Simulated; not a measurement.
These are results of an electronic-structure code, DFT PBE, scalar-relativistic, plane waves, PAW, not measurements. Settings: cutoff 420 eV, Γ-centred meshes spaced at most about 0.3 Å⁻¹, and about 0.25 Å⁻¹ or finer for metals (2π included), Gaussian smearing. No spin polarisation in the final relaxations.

These are static total energies at zero pressure. All come from trial cells, and lower structures may exist.

**Question.** Order these relaxed structures of Ti₃AlN₄ by energy, lowest first, with the energy over the lowest of them.
A. Space group P4/mmm (No. 123), tetragonal, a = 2.974 Å, c = 8.463 Å. Around Ti on a site of symmetry 4mm lie 6 N at 2.05–2.18 Å, 8 Ti at 2.94–2.97 Å and 4 Al at 3.03 Å; Ti on a site of symmetry 4/mmm has 6 N at 2.10–2.20 Å and 12 Ti at 2.94–2.97 Å; Al is surrounded by 6 N at 2.03–2.10 Å, 4 Al at 2.97 Å and 8 Ti at 3.03 Å; N on a site of symmetry 4/mmm has 6 Ti at 2.05–2.10 Å; 2 more sites not described.
B. Space group I4/mmm (No. 139), tetragonal, a = 4.212 Å, c = 8.441 Å. Ti on a site of symmetry -4m2 is surrounded by 6 N at 2.11 Å, 8 Ti at 2.98 Å and 4 Al at 2.98 Å; Ti on a site of symmetry 4/mmm has 6 N at 2.11–2.23 Å, 4 Al at 2.98 Å and 8 Ti at 2.98 Å; Al is surrounded by 6 N at 1.99–2.11 Å and 12 Ti at 2.98 Å; around N on a site of symmetry mmm lie 2 Al at 2.11 Å and 4 Ti at 2.11 Å; 1 more site not described.

**Answer.** A (0 meV/atom), B (25 meV/atom). Forms: A Ti and Al ordered on rock salt sites, P4/mmm; B Ti and Al ordered on rock salt sites, I4/mmm. Counting N atoms around Al and Ti (those within 1.25 times the shortest such distance or 1.15 times the sum of covalent radii): A has Ti 6, Al 6; B has Ti 6, Al 6.

Cells relaxed within their symmetry can be saddle points. Some structure types and database cells were kept out of the candidates from the start, so a known form may be missing.

Cost: of two of the runs behind this (PBE cell relaxation; inputs of 8 atoms), the shorter needed 2.8 min of wall time and the longer 4.1 min, on one thread of Intel Xeon at 2.5 GHz (Skylake/Cascade Lake). Launch command: `dft run input.yaml --threads 1 --pin off --max-ram 2560MiB --backend cpu --events-out ev --progress --plain --runs-dir out`. The hosts were shared, and the program was a development build.
